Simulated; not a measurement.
ZrSe2 (R-3m) at 2 levels of theory

One geometry, relaxed with PBE; plane waves with PAW potentials, scalar-relativistic. No spin polarisation. Gaps are the least over mesh and band path; pressure is positive in compression.

Space group R-3m:H (No. 166). a = 3.799 Å, b = 3.799 Å, c = 21.614 Å, α = 90.00°, β = 90.00°, γ = 120.00°
```
atom  site  symmetry       x       y       z
  Zr    3a       -3m  0.0000  0.0000  0.0000
  Se    6c        3m  0.3333  0.6667  0.9268
```

| level | cutoff (eV) | k mesh | gap (eV) | pressure (GPa) |
| --- | --- | --- | --- | --- |
| PBE | 420 | 12×12×12 | 0.43 | 0.0 |

Problem. What comes out on the same cell with LDA?

Solution.
```
level  cutoff (eV)    k mesh  gap (eV)  pressure (GPa)
  LDA          420  12×12×12      0.35            -4.0
```

The cell holds layers, chains or molecules and no dispersion correction was added, so their binding is poorly described.

The cell was found from a structure generator's guess, not taken from experiment.

Wall-clock times with 3 atoms in the input, where recorded: PBE single point, 64 s; LDA single point, 66 s; PBE cell relaxation, 2.1 min. They ran on one thread of Intel Xeon 6975P-C (Granite Rapids). Each time covers all that its run computed. The hosts were shared with other jobs. The program was a development build.
